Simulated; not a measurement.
Level of theory: DFT PBE, scalar-relativistic, plane waves, PAW. All cells share a 420 eV cutoff and Γ-centred k meshes spaced at most about 0.3 Å⁻¹ (about 0.25 or finer for metals, 2π included). No spin polarisation.

These are static total energies at zero pressure.

Question: Which of these relaxed structures of Ca3Zn3Pd2 is the lowest in energy?
A.

```cif
data_structure
_symmetry_space_group_name_H-M 'P-6m2'
_symmetry_Int_Tables_number 187
_cell_length_a 7.2639
_cell_length_b 7.2639
_cell_length_c 4.1204
_cell_angle_alpha 90.000
_cell_angle_beta 90.000
_cell_angle_gamma 120.000
_cell_volume 188.28
loop_
_atom_site_label
_atom_site_type_symbol
_atom_site_symmetry_multiplicity
_atom_site_Wyckoff_symbol
_atom_site_fract_x
_atom_site_fract_y
_atom_site_fract_z
_atom_site_occupancy
Ca1 Ca 3 j 0.66831 0.83415 0.00000 1
Zn1 Zn 3 k 0.91874 0.45937 0.50000 1
Pd1 Pd 1 b 0.00000 0.00000 0.50000 1
Pd2 Pd 1 e 0.66667 0.33333 0.00000 1
```

B.

```cif
data_structure
_symmetry_space_group_name_H-M 'Pmmm'
_symmetry_Int_Tables_number 47
_cell_length_a 3.9054
_cell_length_b 4.6159
_cell_length_c 9.5635
_cell_angle_alpha 90.000
_cell_angle_beta 90.000
_cell_angle_gamma 90.000
_cell_volume 172.40
loop_
_atom_site_label
_atom_site_type_symbol
_atom_site_symmetry_multiplicity
_atom_site_Wyckoff_symbol
_atom_site_fract_x
_atom_site_fract_y
_atom_site_fract_z
_atom_site_occupancy
Ca1 Ca 2 t 0.50000 0.50000 0.73837 1
Ca2 Ca 1 b 0.50000 0.00000 0.00000 1
Zn1 Zn 1 d 0.50000 0.00000 0.50000 1
Zn2 Zn 1 e 0.00000 0.50000 0.00000 1
Zn3 Zn 1 g 0.00000 0.50000 0.50000 1
Pd1 Pd 2 q 0.00000 0.00000 0.68285 1
```

Answer: B. The other, A, lies 56 meV/atom higher. Forms: B Pmmm; A P-6m2. Counting all near atoms (those within 1.25 times the shortest distance at each site; a plus sign parts nearer from farther groups; a slash parts the counts of unlike sites): B has Ca 12/4+8, Zn 8/12/4+8, Pd 2+6; A has Ca 6+6, Zn 4+4, Pd 6. Both come from invented guesses. The lowest form computed isn't among them: it has space group R32 (No. 155), 24.0 Å³/atom and lies 93 meV/atom below the best shown.

Cells relaxed within their symmetry can be saddle points. Some structure types and database cells were kept out of the candidates from the start, so a known form may be missing.
